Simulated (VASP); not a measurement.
# Au: equation of state

Au, Fm-3m (no. 225), 1 atom in the cell. PBE; PAW potentials Au (PBE set).

What the run is for: equation of state; Volumes (times the given one): 0.91, 0.94, 0.97, 1, 1.03, 1.06, 1.09.

## Input

INCAR:
```
GGA = PE
ISMEAR = 0
SIGMA = 0.04
LWAVE = False
LCHARG = False
ISIF = 2
NSW = 0
PREC = Accurate
LASPH = True
LREAL = False
ALGO = Normal
EDIFF = 1E-7
NELM = 120
GGA_COMPAT = False
ENCUT = 600
```

KPOINTS:
```
Automatic mesh
0
Gamma
  18 18 18
  0 0 0
```

POSCAR.step1:
```
Au
1.0
    0.0000000000      1.9720210405      1.9720210405
    1.9720210405      0.0000000000      1.9720210405
    1.9720210405      1.9720210405      0.0000000000
Au
1
Direct
    0.0000000000      0.0000000000      0.0000000000
```

POSCAR.step2:
```
Au
1.0
    0.0000000000      1.9934577312      1.9934577312
    1.9934577312      0.0000000000      1.9934577312
    1.9934577312      1.9934577312      0.0000000000
Au
1
Direct
    0.0000000000      0.0000000000      0.0000000000
```

POSCAR.step3:
```
Au
1.0
    0.0000000000      2.0144430390      2.0144430390
    2.0144430390      0.0000000000      2.0144430390
    2.0144430390      2.0144430390      0.0000000000
Au
1
Direct
    0.0000000000      0.0000000000      0.0000000000
```

POSCAR.step4:
```
Au
1.0
    0.0000000000      2.0350000000      2.0350000000
    2.0350000000      0.0000000000      2.0350000000
    2.0350000000      2.0350000000      0.0000000000
Au
1
Direct
    0.0000000000      0.0000000000      0.0000000000
```

POSCAR.step5:
```
Au
1.0
    0.0000000000      2.0551498253      2.0551498253
    2.0551498253      0.0000000000      2.0551498253
    2.0551498253      2.0551498253      0.0000000000
Au
1
Direct
    0.0000000000      0.0000000000      0.0000000000
```

POSCAR.step6:
```
Au
1.0
    0.0000000000      2.0749120936      2.0749120936
    2.0749120936      0.0000000000      2.0749120936
    2.0749120936      2.0749120936      0.0000000000
Au
1
Direct
    0.0000000000      0.0000000000      0.0000000000
```

POSCAR.step7:
```
Au
1.0
    0.0000000000      2.0943049195      2.0943049195
    2.0943049195      0.0000000000      2.0943049195
    2.0943049195      2.0943049195      0.0000000000
Au
1
Direct
    0.0000000000      0.0000000000      0.0000000000
```

Commands (each step's output is kept before the next begins):
```
cat potpaw_PBE.64/Au/POTCAR > POTCAR
cp POSCAR.step1 POSCAR
mpirun -np 1 vasp_std > vasp.out
cp POSCAR.step2 POSCAR
mpirun -np 1 vasp_std > vasp.out
cp POSCAR.step3 POSCAR
mpirun -np 1 vasp_std > vasp.out
cp POSCAR.step4 POSCAR
mpirun -np 1 vasp_std > vasp.out
cp POSCAR.step5 POSCAR
mpirun -np 1 vasp_std > vasp.out
cp POSCAR.step6 POSCAR
mpirun -np 1 vasp_std > vasp.out
cp POSCAR.step7 POSCAR
mpirun -np 1 vasp_std > vasp.out
```

## Result

- Equilibrium volume (A^3/atom): 17.958
- Bulk modulus (GPa): 140.7
- Pressure derivative of the modulus: 5.8
- Volume at zero printed pressure (A^3/atom): 17.957

Energy over volume:

| Volume (A^3/atom) | Energy (eV/atom) | Pressure (GPa) |
|---|---|---|
| 15.3379 | -2.98153 | 35.04 |
| 15.8435 | -3.07635 | 25.32 |
| 16.3491 | -3.14322 | 17.30 |
| 16.8548 | -3.18719 | 10.71 |
| 17.3604 | -3.21214 | 5.22 |
| 17.8661 | -3.22135 | 0.69 |
| 18.3717 | -3.21756 | -3.04 |

VASP 6.6.1 took 129 s on 1 core (Intel Xeon Platinum 8488C (Sapphire Rapids)), a shared host.
